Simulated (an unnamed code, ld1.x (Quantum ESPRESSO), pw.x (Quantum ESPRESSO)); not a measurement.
## From atom to crystal: TM potential for Be

beryllium, norm-conserving Troullier–Martins (Kleinman–Bylander form), made with ld1.x (Quantum ESPRESSO) 7.5 (PBE, scalar-relativistic). Core [He], reference 2s2 2p0. Waves: 2p (bound, empty): rc 4.20 bohr; 3d channel at 0.05 Ry: rc 4.40 bohr; 2s (bound): rc 2.20 bohr. Local part: the s channel. Core correction: none.

Atomic tests: cutoffs needed: 8 Ry and 21 Ry (the cutoffs (Ry, on a coarse ladder) from which the occupation-weighted sum of valence levels, in a spherical-Bessel basis at the reference potential, stays within 10 and 1 mRy of its value at 400 Ry); ghost test: no extra level below or beside the all-electron valence levels (p, d, s, f tested) (spherical-Bessel basis up to 400 Ry, 20 bohr box); largest excitation error: -176 meV (all-electron minus pseudo) for 2s0 2p1, out of 5 test configurations.

Crystal test: bcc Be in pw.x 7.5, no spin, 18³ k-points, Fermi–Dirac smearing 0.01 Ry, cutoffs 35/140 Ry. The lattice is a test structure that the element need not adopt, and mesh and smearing are coarse.

pw.x input:

```
&control
  calculation='scf', prefix='x', pseudo_dir='./', outdir='./tmp', tstress=.true., disk_io='low'
/
&system
  ibrav=0, nat=1, ntyp=1, ecutwfc=35, ecutrho=140, nbnd=8,
  occupations='smearing', smearing='fd', degauss=0.01
/
&electrons
  conv_thr=1e-09, mixing_beta=0.4, electron_maxstep=70
/
ATOMIC_SPECIES
Be 1.0 Be.UPF
CELL_PARAMETERS angstrom
  -1.25045317 1.25045317 1.25045317
  1.25045317 -1.25045317 1.25045317
  1.25045317 1.25045317 -1.25045317
ATOMIC_POSITIONS crystal
Be 0.0000 0.0000 0.0000
K_POINTS automatic
18 18 18 0 0 0
```

```bash
pw.x < Be.scf.in > Be.scf.out
```

Q: How does the run end?

A: It converges; the pressure is -58.39 GPa against 0.04 GPa from all-electron LAPW. The largest radius (4.40 bohr) exceeds half the bond length (2.05 bohr), so the spheres overlap, which is one possible source of error among others. This is a poor potential for the solid. The pseudo pressure rises with volume over the whole range, a mechanical instability. The log shows:

```
Message from routine setup:
     using ibrav=0 with symmetry is DISCOURAGED, use correct ibrav instead
     lattice parameter (alat)  =       4.0929  a.u.
     unit-cell volume          =      52.7787 (a.u.)^3
     number of electrons       =         2.00
     number of Kohn-Sham states=            8
     kinetic-energy cutoff     =      35.0000  Ry
     charge density cutoff     =     140.0000  Ry
     scf convergence threshold =      1.0E-09
     Exchange-correlation= PBE
     number of k points=   195  Fermi-Dirac smearing, width (Ry)=  0.0100
     iteration #  1     ecut=    35.00 Ry     beta= 0.40
     total energy              =      -2.33369182 Ry
     estimated scf accuracy    <       0.00423300 Ry
     iteration #  2     ecut=    35.00 Ry     beta= 0.40
     total energy              =      -2.33489030 Ry
     estimated scf accuracy    <       0.00152011 Ry
     iteration #  3     ecut=    35.00 Ry     beta= 0.40
     total energy              =      -2.33496694 Ry
     estimated scf accuracy    <       0.00000106 Ry
     iteration #  4     ecut=    35.00 Ry     beta= 0.40
     total energy              =      -2.33496813 Ry
     estimated scf accuracy    <       0.00000076 Ry
     iteration #  5     ecut=    35.00 Ry     beta= 0.40
     total energy              =      -2.33496822 Ry
     estimated scf accuracy    <       0.00000003 Ry
     iteration #  6     ecut=    35.00 Ry     beta= 0.40
     the Fermi energy is     8.1984 ev
!    total energy              =      -2.33496823 Ry
     estimated scf accuracy    <          2.5E-10 Ry
     smearing contrib. (-TS)   =      -0.00051860 Ry
     The total energy is F=E-TS. E is the sum of the following terms:
     one-electron contribution =       1.92600992 Ry
     hartree contribution      =       0.00769391 Ry
     xc contribution           =      -1.18799104 Ry
     ewald contribution        =      -3.08016242 Ry
     convergence has been achieved in   6 iterations
          total   stress  (Ry/bohr**3)                   (kbar)     P=     -583.94
```

Time and hardware: one of the runs behind this needed 1.1 s of wall time on one thread of Arm Neoverse V1. The machine was shared with other jobs.
